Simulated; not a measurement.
The cell is a 12-atom cell of ZrGe3O8 built on monoclinic HfO2 (relaxed group P2); cell and atoms were relaxed with r2SCAN. It is monoclinic, P2 (No. 3); conventional cell a = 4.564 Å, b = 5.336 Å, c = 4.895 Å, β = 93.5°, 9.92 Å³ an atom. Around Zr lie 6 O at 2.02–2.22 Å; around Ge lie 6 O at 1.82–1.99 Å; around Ge lie 6 O at 1.89–1.97 Å; around Ge lie 6 O at 1.82–2.01 Å; around O lie 2 Ge at 1.82–1.91 Å and 1 Zr at 2.02 Å; around O lie 2 Ge at 1.87–1.97 Å and 1 Zr at 2.05 Å; around O lie 3 Ge at 1.93–2.01 Å; around O lie 2 Ge at 1.82–1.89 Å and 1 Zr at 2.22 Å.

```cif
data_structure
_symmetry_space_group_name_H-M 'P2'
_symmetry_Int_Tables_number 3
_cell_length_a 4.5638
_cell_length_b 5.3363
_cell_length_c 4.8950
_cell_angle_alpha 90.000
_cell_angle_beta 93.515
_cell_angle_gamma 90.000
_cell_volume 118.99
loop_
_atom_site_label
_atom_site_type_symbol
_atom_site_symmetry_multiplicity
_atom_site_Wyckoff_symbol
_atom_site_fract_x
_atom_site_fract_y
_atom_site_fract_z
_atom_site_occupancy
Zr1 Zr 1 b 0.00000 0.29643 0.50000 1
Ge1 Ge 1 c 0.50000 0.16050 0.00000 1
Ge2 Ge 1 a 0.00000 0.67135 0.00000 1
Ge3 Ge 1 d 0.50000 0.83001 0.50000 1
O1 O 2 e 0.30680 0.10237 0.30869 1
O2 O 2 e 0.76516 0.39945 0.14751 1
O3 O 2 e 0.75124 0.89914 0.18580 1
O4 O 2 e 0.23425 0.61991 0.32745 1
```

3 runs of the program on this cell differ in the functional (and in the settings that go with it). Levels are in eV from each run's valence top; v1 is the last filled band, c1 the first empty one.

Run A, mean stress 0.0 GPa (compression positive):
```
point     v5     v3     v1    c1    c2    c3
    Γ  -0.81  -0.28  -0.01  3.55  5.18  5.77
    Z  -1.39  -0.69  -0.06  4.58  5.58  5.86
    D  -0.98  -0.70  -0.31  5.26  5.40  5.69
    B  -0.82  -0.39  -0.30  4.84  4.89  5.65
    A  -1.17  -0.51  -0.28  4.91  5.31  5.87
    E  -1.09  -0.92  -0.52  5.31  5.58  5.63
```

Run B, mean stress -1.8 GPa (compression positive):
```
point     v5     v3     v1    c1    c2    c3
    Γ  -0.84  -0.29   0.00  5.42  7.18  7.81
    Z  -1.37  -0.69  -0.07  6.55  7.61  7.90
    D  -0.93  -0.74  -0.35  7.26  7.41  7.73
    B  -0.85  -0.38  -0.26  6.81  6.85  7.68
    A  -1.19  -0.56  -0.28  6.86  7.31  7.88
    E  -1.16  -0.99  -0.59  7.31  7.61  7.65
```

Run C, mean stress -1.8 GPa (compression positive):
```
point     v5     v3     v1    c1    c2    c3
    Γ  -0.84  -0.28   0.00  4.68  6.41  7.03
    Z  -1.37  -0.69  -0.07  5.79  6.83  7.13
    D  -0.93  -0.73  -0.34  6.48  6.64  6.95
    B  -0.85  -0.38  -0.27  6.04  6.08  6.91
    A  -1.19  -0.55  -0.28  6.10  6.54  7.11
    E  -1.15  -0.98  -0.58  6.53  6.83  6.87
```

Q: Match the runs to r2SCAN, HSE06, PBE0.

A: A is r2SCAN, B is PBE0, C is HSE06. In order of the gap: r2SCAN 3.55, HSE06 4.68, PBE0 5.42 eV. The stress vanishes for r2SCAN, which relaxed the cell.

(Calculated; spin-unpolarised; the phase may be known or hypothetical.)

The runs are scalar-relativistic, without spin-orbit coupling.

The program warns that its thresholds are loose for a hybrid's stress.

The meshes of the hybrids are coarse, so their gaps aren't converged to the digits shown.

Wall-clock times with 12 atoms in the input: PBE band structure, 7.4 s; r2SCAN single point, 14 s; r2SCAN relaxation, 28 s; HSE06 single point, 91 s; PBE0 single point, 96 s; PBE relaxation, 99 s. They ran on one NVIDIA H100 GPU, with 2 threads of AMD EPYC 7R13 (Zen 3). Each time covers all that its run computed. The hosts were shared with other jobs. The program was a development build.
